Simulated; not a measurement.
Computed with DFT PBE, scalar-relativistic, plane waves, PAW. All cells share a 420 eV cutoff and Γ-centred k meshes spaced at most about 0.3 Å⁻¹ (about 0.25 or finer for metals, 2π included). No spin polarisation.

All energies are static (0 K, no zero-point motion).

Compare these two cells of Hg3TeP3, each relaxed at this level.

A. Space group I4mm (No. 107), tetragonal, a = 4.962 Å, c = 15.785 Å. Around Hg on a site of symmetry 2mm lie 1 P at 2.53 Å and 2 Te at 2.99 Å; Hg on a site of symmetry 4mm has 4 P at 2.56 Å and 1 Te at 3.08 Å; Te is surrounded by 5 Hg at 2.99–3.08 Å; P on a site of symmetry 4mm is surrounded by 4 P at 2.52 Å; P on a site of symmetry 2mm has 2 P at 2.52 Å and 3 Hg at 2.53–2.56 Å.

B. Space group Pm (No. 6), monoclinic, a = 6.923 Å, b = 3.312 Å, c = 7.933 Å, β = 94.5°. Hg on its first site is surrounded by 1 P at 2.73 Å, 2 Hg at 2.89 Å, 2 Te at 3.22 Å and 2 Hg at 3.31 Å; around Hg on its second site lie 1 P at 2.61 Å, 2 Hg at 2.89 Å, 1 Te at 3.02 Å and 2 Hg at 3.31 Å; Hg on its third site has 3 P at 2.65–2.67 Å and 1 Te at 2.83 Å; Te is surrounded by 1 Hg at 2.83 Å, 1 Hg at 3.02 Å, 2 Hg at 3.22 Å and 2 Te at 3.31 Å; P on its first site has 1 P at 2.19 Å and 2 Hg at 2.67 Å; 2 more sites not described.

Problem. Which form is favoured at zero pressure, and by what margin per atom?

Solution. B is lower, by 174 meV/atom. A has space group I4mm (No. 107), 27.8 Å³/atom and no gap on its mesh; B has space group Pm (No. 6), 25.9 Å³/atom and no gap. Counting P or Te atoms around Hg (for each partner element, those within 1.25 times its shortest distance or 1.15 times the sum of covalent radii, where it is the nearest in units of that sum or under 1.3; a slash parts the counts of unlike sites), A has Hg 3/5 and B has Hg 2/3/4. B holds P–P chains (shortest 2.19 Å); in A the shortest P–P distance is 2.52 Å, near bonding range too. The denser one is the lower, and pressure would at first widen the difference. Even the lower one lies +0.09 eV/atom against the reference forms of the elements (uncorrected), so neither is stable at this level. Both come from invented guesses.

Spin–orbit coupling, which can matter for Hg and Te, is left out. In I4mm, Pm an odd number of electrons in the primitive cell allows no gap without spin; a larger cell or a magnetic state could open one. Cells relaxed within their symmetry can be saddle points.
